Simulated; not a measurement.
A trial cell of Al₃GaSb₄, before relaxation:

```
Al Ga Sb
1.0
     5.70612    0.00000    0.00000
     0.00000    5.70612    0.00000
     0.00000    0.00000    5.70612
Al Ga Sb
3 1 4
Cartesian
  2.8531 0.0000 0.0000
  0.0000 0.0000 2.8531
  0.0000 2.8531 0.0000
  2.8531 2.8531 2.8531
  1.4265 4.2796 1.4265
  1.4265 1.4265 4.2796
  4.2796 4.2796 4.2796
  4.2796 1.4265 1.4265
```

Level of theory: DFT PBE, scalar-relativistic, plane waves, PAW. Cutoff 420 eV, Gaussian smearing, Γ-centred meshes. Cell and atoms relax first on a coarse mesh and then on a converged one. In between, the cell is made exact in the group found at 0.06 Å. The steps can't lower the symmetry of their start. No spin polarisation.

A guess keeps its type if space group and coordination stay and the shape of the cell changes little (axis ratios within about 15 %, angles within 6°); the volume may change.

**Question.** Will the relaxed cell still be of the starting type?

**Answer.** It keeps its type. The symmetry stays P-43m (No. 215). The volume per atom grows by 29.8 %, from 23.2 to 30.1 Å³. The shortest distance goes from 2.47 Å (Al–Sb and Ga–Sb) to 2.70 Å (Al–Sb and Ga–Sb). Counting neighbours within 15 % of an atom's shortest distance, the start has Al 4, Ga 4, Sb 4 and the end Al 4, Ga 4, Sb 4.

Formation energies are uncorrected and refer to the elements' standard structures at the same level.

**Question.** At what energy does it end?

**Answer.** −0.169 eV/atom. It lies below the elements, which doesn't yet make it stable against other compounds or structures.

The last run used a 6×6×6 mesh for its 8-atom cell and Gaussian smearing of 0.02 eV. These runs have no spin–orbit coupling, which can matter for Sb. A later test with randomly moved atoms came back to the same energy, though modes that don't fit the test's cell weren't probed.

Wall-clock times with 8 atoms in the input, where recorded: PBE single point, 8.2 s; PBE cell relaxation (2 runs), 64 to 66 s each. They ran on one thread of Intel Xeon Platinum 8259CL (Skylake/Cascade Lake). Launch command: `dft run input.yaml --threads 1 --pin off --max-ram 2560MiB --backend cpu --events-out ev --progress --plain --runs-dir out`. The times give a sense of scale, and aren't a controlled comparison. The hosts were shared with other jobs. The program was a development build.
